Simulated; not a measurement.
## Si₂Ge: stable or not

It was reached by relaxing an invented guess, and it needn't be the stable form of this composition.

The calculation used DFT PBE, scalar-relativistic, plane waves, PAW. Plane waves to 420 eV, a 12×12×4 mesh through Γ for the 6-atom cell and 0.02 eV Gaussian smearing; no spin polarisation.

```cif
data_structure
_symmetry_space_group_name_H-M 'P 1'
_symmetry_Int_Tables_number 1
_cell_length_a 3.9279
_cell_length_b 3.9279
_cell_length_c 9.6193
_cell_angle_alpha 90.000
_cell_angle_beta 90.000
_cell_angle_gamma 120.000
_cell_volume 128.53
loop_
_atom_site_label
_atom_site_type_symbol
_atom_site_fract_x
_atom_site_fract_y
_atom_site_fract_z
_atom_site_occupancy
Si1 Si 0.00000 0.00000 0.37746 1
Si2 Si 0.33333 0.66667 0.03946 1
Si3 Si 0.00000 0.00000 0.62254 1
Si4 Si 0.66667 0.33333 0.96054 1
Ge1 Ge 0.66667 0.33333 0.70805 1
Ge2 Ge 0.33333 0.66667 0.29195 1
```

The zero of energy is the elements' standard structures at the same level; no fitted shifts are applied.

Question: These tests were run: energy against the elements; random kick, then relaxation without symmetry; phonons on a 2×2×1 q mesh. What do they show?

Answer:

| test | result |
| --- | --- |
| energy against the elements | +0.017 eV/atom |
| random kick, then relaxation without symmetry | returns |
| phonons on a 2×2×1 q mesh | no imaginary mode on the mesh |

It fails none of these tests outright. Whether a mixture of other phases lies lower isn't tested here. Undecided within the accuracy: energy against the elements.

The kick test ran on a coarse mesh. The run for the phonons used a 12×12×4 k mesh.

Wall time of the runs, where recorded: PBE single point (6 atoms), 1.4 s; PBE cell relaxation (3 runs, 6 atoms), 9.7 to 32 s each; PBE phonon run, 15 min. They ran on one thread of Intel Xeon 6975P-C (Granite Rapids). Launch command: `dft run input.yaml --threads 1 --pin off --max-ram 2560MiB --backend cpu --events-out ev --progress --plain --runs-dir out`. This isn't a like-for-like benchmark. The hosts were shared with other jobs. The program was a development build.
